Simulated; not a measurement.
AuCu3-type ThSi3

Method: PBE, scalar-relativistic; no spin polarisation; PAW, 420 eV, Γ-centred 8×8×8 mesh, 0.05 eV Gaussian smearing. The datasets are the program's generated set soft_2.

```xyz
4
Lattice="4.2506 0.0000 0.0000 0.0000 4.2506 0.0000 0.0000 0.0000 4.2506" Properties=species:S:1:pos:R:3 pbc="T T T"
Th    0.0000    0.0000    0.0000
Si    0.0000    2.1253    2.1253
Si    2.1253    2.1253    0.0000
Si    2.1253    0.0000    2.1253
```

The start was a prototype's sites filled with these elements, not a measured cell.

The cell above was scaled in volume, its shape and atoms being fixed by the lattice's symmetry. Energies are counted from the cell above.

Cell and atoms are those of this level's equilibrium.

```json
{"V (Å³/atom)": "18.144", "ΔE (meV/atom)": "19.86", "P from the stress (GPa)": "6.36"}
{"V (Å³/atom)": "18.432", "ΔE (meV/atom)": "10.18", "P from the stress (GPa)": "4.44"}
{"V (Å³/atom)": "18.816", "ΔE (meV/atom)": "2.42", "P from the stress (GPa)": "2.11"}
{"V (Å³/atom)": "19.200", "ΔE (meV/atom)": "0.00", "P from the stress (GPa)": "0.01"}
{"V (Å³/atom)": "19.583", "ΔE (meV/atom)": "2.36", "P from the stress (GPa)": "-1.86"}
{"V (Å³/atom)": "19.967", "ΔE (meV/atom)": "8.92", "P from the stress (GPa)": "-3.51"}
{"V (Å³/atom)": "20.543", "ΔE (meV/atom)": "25.58", "P from the stress (GPa)": "-5.69"}
{"V (Å³/atom)": "21.119", "ΔE (meV/atom)": "49.57", "P from the stress (GPa)": "-7.59"}
```

Problem. Do the energies and the pressures agree? Compare −ΔE/ΔV between neighbouring points (1 meV/Å³ = 0.1602 GPa) with the mean of their pressures.

Solution. 
```tsv
interval (Å³/atom)	−ΔE/ΔV (GPa)	mean P (GPa)
18.14 to 18.43	5.4	5.4
18.43 to 18.82	3.2	3.3
18.82 to 19.20	1.0	1.1
19.20 to 19.58	-1.0	-0.9
19.58 to 19.97	-2.7	-2.7
19.97 to 20.54	-4.6	-4.6
20.54 to 21.12	-6.7	-6.6
```
They differ by 0.06 GPa at most.

Problem. What do the two routes give for V0, B0 and B0′?

Solution. A third-order Birch–Murnaghan fit of the energies: V0 = 19.20 Å³/atom, B0 = 99 GPa, B0′ = 4.7. A polynomial of P in ln V, with B = −dP/d ln V at P = 0: V0 = 19.20 Å³/atom, B0 = 98 GPa, B0′ = 4.6.

B0·V0 = 98.8 GPa × 19.20 Å³ = 11.84 eV/atom sets the scale: near the minimum ΔE ≈ ½ B0 V0 x², with x = V/V0 − 1, and a pressure of 1.0 GPa squeezes the volume by about 1 %. At the ends of the curve: x = −5.5 % predicts 17.8 meV/atom and the run gives 19.9; x = +10.0 % predicts 59.4 meV/atom and the run gives 49.6. The lopsidedness is anharmonic: atoms resist being pushed together more than being pulled apart.

These numbers lack spin–orbit coupling. A displaced or strained copy of the relaxed cell lay 3.4 meV/atom lower, so the structure isn't a true minimum at this level, unless the mesh, which matters in a metal, makes it so.

Cost: 9 of the runs behind this (PBE single point; inputs of 4 atoms) needed 2.3 to 20 s of wall time each (median 2.7 s), on 2 threads of Arm Neoverse N1. Launch command: `dft run input.yaml --threads 2 --pin off --max-ram 3072MiB --backend cpu --events-out ev --progress --plain --runs-dir out`. The hosts were shared, so the times are rough. The program was a development build.
